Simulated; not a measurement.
Level of theory: DFT PBE, scalar-relativistic, plane waves, PAW. Settings: cutoff 420 eV, Γ-centred meshes spaced at most about 0.3 Å⁻¹, and about 0.25 Å⁻¹ or finer for metals (2π included), Gaussian smearing. No spin polarisation.

Each guess is relaxed in cell and atoms at zero pressure, on a coarse mesh first where it starts far from rest and then on a converged one. The steps can't lower the symmetry of the start, but it can rise. Energies are static (0 K, no zero-point motion).

Two unrelaxed guesses for Y3Zr2F:

Guess 1.

Space group P6/mmm (No. 191). a = 5.455 Å, b = 5.455 Å, c = 5.310 Å, α = 90.00°, β = 90.00°, γ = 120.00°
```csv
atom,site,symmetry,x,y,z
Y,3f,mmm,0.5000,0.0000,0.0000
Zr,2e,6mm,0.0000,0.0000,0.2169
F,1b,6/mmm,0.0000,0.0000,0.5000
```

Guess 2.

Space group R-3m:H (No. 166). a = 5.723 Å, b = 5.723 Å, c = 13.808 Å, α = 90.00°, β = 90.00°, γ = 120.00°
```json
{"atom": "Y", "site": "9d", "symmetry": ".2/m", "x": "0.8333", "y": "0.1667", "z": "0.1667"}
{"atom": "Zr", "site": "6c", "symmetry": "3m", "x": "0.3333", "y": "0.6667", "z": "0.2956"}
{"atom": "F", "site": "3a", "symmetry": "-3m", "x": "0.0000", "y": "0.0000", "z": "0.0000"}
```

Question: Do they relax into the same structure? If not, which is lower?

Answer: No. Guess 2 ends lower, by 0.60 eV/atom. Guess 1: P6/mmm at 22.8 Å³/atom → P6/mmm at 41.5 Å³/atom; Guess 2: R-3m at 21.8 Å³/atom → R-3m at 24.8 Å³/atom. Counting Y or Zr atoms around F (for each partner element, those within 1.25 times its shortest distance or 1.15 times the sum of covalent radii, where it is the nearest in units of that sum or under 1.3), the end of guess 1 has F 2 and the end of guess 2 has F 6. End of guess 1. Conventional cell: a = 6.511 Å, c = 6.787 Å. Y has 4 Y at 3.26 Å and 4 Zr at 3.51 Å; around Zr lie 1 F at 2.09 Å, 1 Zr at 2.60 Å and 6 Y at 3.51 Å; around F lie 2 Zr at 2.09 Å. End of guess 2. Conventional cell: a = 6.848 Å, c = 10.974 Å. Around Y lie 2 F at 2.69 Å, 2 Zr at 3.12 Å, 4 Y at 3.42 Å, 4 Zr at 3.64 Å and 4 Y at 4.16 Å; around Zr lie 1 Zr at 2.48 Å, 3 Y at 3.12 Å and 6 Y at 3.64 Å; F has 6 Y at 2.69 Å.

Ends held by symmetry can be saddle points.
